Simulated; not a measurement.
The calculation used DFT PBE, scalar-relativistic, plane waves, PAW. Settings: cutoff 420 eV, Γ-centred meshes spaced at most about 0.3 Å⁻¹, and about 0.25 Å⁻¹ or finer for metals (2π included), Gaussian smearing. No spin polarisation.

These are static total energies at zero pressure.

Task: Order these relaxed structures of Al₃N by energy, lowest first, with the energy over the lowest of them.
A. Space group P6_3/mcm (No. 193), hexagonal, a = 4.874 Å, c = 5.228 Å. Al is surrounded by 2 N at 2.06 Å; N is surrounded by 6 Al at 2.06 Å and 2 N at 2.61 Å.
B. Space group Pm-3m (No. 221), cubic, a = 4.009 Å. Around Al lie 2 N at 2.00 Å; around N lie 6 Al at 2.00 Å.
C. Space group P6/mmm (No. 191), hexagonal, a = 4.792 Å, c = 3.461 Å. Around Al on a site of symmetry 6/mmm lie 2 N at 1.73 Å and 12 Al at 3.26 Å; Al on a site of symmetry -6m2 has 3 N at 2.77 Å, 3 Al at 2.77 Å, 6 Al at 3.26 Å and 2 Al at 3.46 Å; N is surrounded by 2 Al at 1.73 Å and 6 Al at 2.77 Å.

Result: A (0 meV/atom), B (575 meV/atom), C (639 meV/atom). Forms: A P6_3/mcm; B anti-ReO3 type, Pm-3m; C P6/mmm. Counting Al atoms around N (those within 1.25 times the shortest such distance or 1.15 times the sum of covalent radii): A has N 6; B has N 6; C has N 2. All come from invented guesses. The lowest form computed isn't among them: it has space group P1 (No. 1), 15.0 Å³/atom and lies 113 meV/atom below the best shown.

Cells relaxed within their symmetry can be saddle points. Some types were kept out of the candidates beforehand, so the set may lack a known form.
